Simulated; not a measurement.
**What settings do to one calculation: O started in the widest void in cubic perovskite BaZrO3, 11 atoms, charge −1**

unnamed code (PAW, plane waves), atoms fixed. The base input:

```yaml
crystal:
  lattice:
    - [8.361961, 0.000000, 0.000000]
    - [0.000000, 4.180980, 0.000000]
    - [0.000000, 0.000000, 4.180980]
  atoms:
    - { symbol: Ba, position: [0.002203, 0.990485, 0.002316], spin: 0.2 }
    - { symbol: Ba, position: [0.498738, 0.978093, 0.987968], spin: 0.2 }
    - { symbol: Zr, position: [0.250315, 0.534211, 0.485651] }
    - { symbol: Zr, position: [0.756327, 0.486724, 0.513799] }
    - { symbol: O, position: [0.232655, 0.493808, 0.990597], spin: 0.2 }
    - { symbol: O, position: [0.763075, 0.474116, 0.997733] }
    - { symbol: O, position: [0.999684, 0.513989, 0.516413] }
    - { symbol: O, position: [0.490825, 0.510655, 0.497742] }
    - { symbol: O, position: [0.261554, 0.976552, 0.478057], spin: 0.2 }
    - { symbol: O, position: [0.744478, 0.027236, 0.518322] }
    - { symbol: O, position: [0.237254, 0.997909, 0.017086], spin: 0.2 }
kpoints:
  mp_grid: { grid: [2, 2, 2], shift: [0.5, 0.5, 0.5] }
hamiltonian:
  xc: pbesol
total_charge: -1
magnetization:
  spin_polarized: true
scf:
  occupations: { method: fermi_dirac, width: 0.01 }
output:
  forces: true
  eigenvalues: true
  populations: true
  charged_corrections: { epsilon: 40 }
```

Command:

```sh
dft run in.yaml --threads 8 --pin off --max-ram 13300MiB --runs-dir r --events-out ev --progress --plain
```

It converged in 16 iterations and 1.3 s of wall time on 8 threads of an EPYC 9R45 processor, on a host shared with other runs; peak host memory 0.69 GiB; largest force component 5.26 eV/Å. The cutoff was the default, 420 eV. The base isn't a converged reference: it has few k points, and its atoms are unrelaxed. Each run below changes the keys shown and caps the iterations.

| run | changed | ending | iterations | free energy less the base (meV per atom) | rms change of forces (eV/Å) | change of pressure (GPa) | wall time (s, shared host) |
| --- | --- | --- | --- | --- | --- | --- | --- |
| 1 | mixing beta 0.4, dispersion d4, max_iter 90 | converged | 15 | other zero | 0.013 | – | 1.2 CPU |
| 2 | ecutwfc 240 eV, max_iter 50, total_charge -3 | converged | 20 | other zero | 1.407 | – | 1 CPU |
| 3 | mixing algorithm linear, accuracy low, max_iter 100 | refused | – | – | – | – | – |
| 4 | dispersion d3bjatm, xc hf, ecutwfc 480 eV, max_iter 70 | converged | 76 | other zero | 1.117 | – | 37 CPU |
| 5 | xc_grid 2 (2 is the default), max_iter 80 | converged | 16 | 0.0 | 0.000 | – | 1.3 CPU |
| 6 | occupations tetrahedron, initial_magnetization 1, max_iter 90, total_charge 5 | converged | 35 | other zero | 2.152 | – | 1.6 CPU |
| 7 | accuracy high, max_iter 4 | not converged | – | – | – | – | – |
| 8 | accuracy low (cutoff and grids as in the base), max_iter 80, k points a 1×1×2 mesh centred on Γ | converged | 17 | 661.2 | 2.117 | – | 0.8 CPU |

«Other zero»: another functional, charge or dispersion term moves the zero of energy, so the difference says nothing of accuracy.

Runs with exact exchange count the iterations of all their loops.

Q: Which changes leave the result alone, and which of the same physical model moves the forces most?

A: The forces move by under 0.002 eV/Å in run 5. Run 8 (accuracy low (cutoff and grids as in the base), max_iter 80, k points a 1×1×2 mesh centred on Γ) moves them most among the runs with the same functional, charge and dispersion term, by 2.117 eV/Å.

Q: Why did some runs give no result?

A: - run 3: YAML parse error: error: line 29 column 24: unknown variant `linear`, expected one of auto, anderson, broyden, msr1
- run 7: did not converge after 4 iterations: dr2 = 2.18e-1 (threshold 1.00e-7), under the density mixer `msr1`, which `scf.mixing.algorithm: auto` chose by the deck's other keys (type `scf.mixing.algorithm: msr1` to keep it);
